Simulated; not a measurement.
**Is this Sc₃Ta structure a true minimum?**

Method: DFT PBE, scalar-relativistic, plane waves, PAW. Plane waves to 420 eV, a k mesh through Γ of 8×8×8 on the computed 8-atom cell and Gaussian smearing (0.10 eV); no spin polarisation.

The cell below (8 atoms, Pm-3n (No. 223)) is relaxed within its symmetry. It is a trial structure, and others of Sc₃Ta can lie lower.

```yaml
crystal:
  lattice:
    - [5.63653, 0.00000, 0.00000]
    - [0.00000, 5.63653, 0.00000]
    - [0.00000, 0.00000, 5.63653]
  atoms:
    - { symbol: Sc, position: [0.00000, 0.50000, 0.25000] }
    - { symbol: Sc, position: [0.00000, 0.50000, 0.75000] }
    - { symbol: Sc, position: [0.25000, 0.00000, 0.50000] }
    - { symbol: Sc, position: [0.75000, 0.00000, 0.50000] }
    - { symbol: Sc, position: [0.50000, 0.75000, 0.00000] }
    - { symbol: Sc, position: [0.50000, 0.25000, 0.00000] }
    - { symbol: Ta, position: [0.00000, 0.00000, 0.00000] }
    - { symbol: Ta, position: [0.50000, 0.50000, 0.50000] }
```

For the test it was strained at random by about 1.5 %, the atoms were moved at random (σ = 0.05 Å), and all was relaxed without symmetry on a coarse k mesh with 0.1 eV smearing.

The k mesh leaves about 4 meV/atom of noise in metals. Spin–orbit coupling is left out.

Problem. What happens?

Solution. It doesn't return. The energy falls by 65 meV/atom on that mesh, the volume changes by +2.3 %, and the end has space group R32 (No. 155) at a loose tolerance.

Cost: 3 runs of about 16 core-minutes in all, on Intel Xeon Platinum 8175M (Skylake/Cascade Lake) (shared hosts).